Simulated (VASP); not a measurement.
A run of VASP 6.6.1 is set up as follows.

Contents of INCAR:

```
SYSTEM = GeH
  PREC = Accurate
  ENCUT = 600
  EDIFF = 1E-7
  ISMEAR = 0
  SIGMA = 0.05
  LREAL = .FALSE.
  LASPH = .TRUE.
  NELM = 100
  ALGO = Normal
  ISIF = 3
  LWAVE = .FALSE.
  LCHARG = .FALSE.
  GGA = PE
  IVDW = 2
  IBRION = 2
  NSW = 40
  EDIFFG = -0.02
```

The input KPOINTS:

```
Automatic mesh
0
G
  9 9 6
  0 0 0
```

The input POSCAR:

```
GeH
1.0
    3.9700000000      0.0000000000      0.0000000000
   -1.9850000000      3.4381208530      0.0000000000
    0.0000000000      0.0000000000      5.5400000000
Ge H
2 2
Direct
    0.3333333333      0.6666666667      0.5667870036
    0.6666666667      0.3333333333      0.4332129964
    0.3333333333      0.6666666667      0.8483754513
    0.6666666667      0.3333333333      0.1516245487
```

Potentials or basis: VASP PAW PBE potentials, release 64 (Ge_d, H).

The run is started by

```bash
$ cat potpaw_PBE.64/Ge_d/POTCAR potpaw_PBE.64/H/POTCAR > POTCAR
$ mpirun -np 1 vasp_std > vasp.out
```

Predict the space group after relaxing (to 0.05 Å).

P-3m1 (No. 164).

Predict the band gap on the k mesh.

0.77 eV, direct.

Estimate the dispersion energy per atom.

-0.130 eV.

Predict the relaxed volume.

17.67 Å³/atom.

The path:
```csv
step,energy change (eV),largest force (eV/Å),pressure (GPa),volume (Å³)
1,0.0000,0.4488,1.41,75.62
2,-0.0157,0.6265,0.68,77.44
3,-0.0239,0.2522,0.90,76.76
4,-0.0328,0.0152,-0.34,78.23
5,-0.0328,0.0142,-0.34,78.23
6,-0.0352,0.0726,-0.30,78.15
7,-0.0364,0.1957,-0.34,77.99
8,-0.0376,0.1763,-0.35,77.86
9,-0.0397,0.1210,-0.36,77.46
10,-0.0399,0.1406,-0.41,77.34
11,-0.0416,0.1409,-0.32,77.06
12,-0.0462,0.1418,-0.09,76.24
13,-0.0523,0.1450,0.41,74.62
14,-0.0511,0.1536,1.58,71.44
15,-0.0539,0.1465,0.83,73.43
16,-0.0561,0.1100,0.77,73.30
17,-0.0614,0.1079,0.61,72.91
18,-0.0663,0.2276,0.31,72.13
19,-0.0697,0.0963,-0.07,72.11
20,-0.0701,0.0662,-0.15,72.11
21,-0.0705,0.1105,-0.31,72.10
22,-0.0739,0.0821,-0.35,71.84
23,-0.0751,0.0665,-0.42,71.69
24,-0.0764,0.0336,-0.43,71.41
25,-0.0765,0.0285,-0.48,71.37
26,-0.0774,0.0273,-0.11,70.85
27,-0.0774,0.0402,0.02,70.71
28,-0.0774,0.0375,0.00,70.74
29,-0.0775,0.0441,0.00,70.65
30,-0.0775,0.0252,0.01,70.67
31,-0.0775,0.0115,0.01,70.69
```

Caveat: an odd mesh through Γ misses points on the zone boundary, where band edges often lie.

The VASP run behind this (4 atoms in its input) took 24 min of wall time on one MPI rank of Intel Xeon Platinum 8259CL (Skylake/Cascade Lake). The host was shared with other jobs.
